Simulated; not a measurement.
Theory: DFT PBE, scalar-relativistic, plane waves, PAW. Settings: cutoff 420 eV, Γ-centred meshes spaced at most about 0.3 Å⁻¹ (2π included), Gaussian smearing. No spin polarisation in the final relaxations.

These are static total energies at zero pressure.

Two relaxed structures of Al2InN3:

A.

```
Al In N
1.0
     3.02748    0.00000    0.00000
    -1.51374    2.62187    0.00000
     0.00000    0.00000    7.51861
Al In N
2 1 3
Cartesian
  0.0000 1.7479 4.9285
  1.5137 0.8740 2.5901
  0.0000 0.0000 0.0000
  0.0000 1.7479 1.4798
  1.5137 0.8740 6.0388
  0.0000 0.0000 3.7593
```

B.

```
Al In N
1.0
     2.99125    0.00000    0.00000
     0.00000    2.99125    0.00000
     0.00000    0.00000    8.48765
Al In N
2 1 3
Direct
  0.00000 0.00000 0.90851
  0.50000 0.50000 0.67793
  0.50000 0.50000 0.18390
  0.00000 0.00000 0.66529
  0.00000 0.00000 0.15838
  0.50000 0.50000 0.90599
```

Question: Which would you expect to be lower, and how large is the difference?

Answer: A is lower, by 206 meV/atom. A has Al and In ordered on rock salt sites, space group P-3m1 (No. 164), 9.9 Å³/atom and a gap of 2.37 eV on its mesh; B has space group P4mm (No. 99), 12.7 Å³/atom and a gap of 0.59 eV. Counting N atoms around Al and In (those within 1.25 times the shortest such distance or 1.15 times the sum of covalent radii; a plus sign parts nearer from farther groups; a slash parts the counts of unlike sites), A has Al 6, In 6 and B has Al 1+4/6, In 4+1. Both come from invented guesses.

No dispersion correction is applied, so the spacing and binding between layers, chains or molecules are poorly described (P4mm), and this can change margins and order among such cells. Kohn–Sham gaps at this level usually fall short of measured ones. A magnetic state wasn't ruled out in cells without spin, among them P4mm. With atoms moved at random, P-3m1 came back. Other cells relaxed within their symmetry can be saddle points.

The preference for A fits its complete octahedral network. B is in effect a stack of three-layer rock-salt slabs separated by a void, with In and half of the Al at the slab faces, each lacking a sixth N neighbour. The lost Madelung energy and polar-covalent Al–N and In–N bonding probably account for most of the 206 meV/atom, though missing attraction across the void may add to it. The void also explains B's larger volume, so pressure would favour A further.

B's smaller gap probably reflects N 2p states raised at under-coordinated face atoms, together with In 5s-derived conduction states; the slab's polar stacking may narrow it further.

The ordering doesn't make A the ground state. AlN and InN both adopt tetrahedral wurtzite at ambient pressure, and rock salt is their high-pressure form. A cation-ordered wurtzite derivative would therefore be expected to lie below both cells, and the comparison says nothing about stability against separation into the binary nitrides.

Run times: of two of the runs behind this (PBE cell relaxation; inputs of 6 atoms), the shorter took 40 s of wall time and the longer 2.5 min, on one thread of AMD EPYC (Zen 3). Launch command: `dft run input.yaml --threads 1 --pin off --max-ram 2560MiB --backend cpu --events-out ev --progress --plain --runs-dir out`. The hosts were shared with other jobs. The program was a development build.
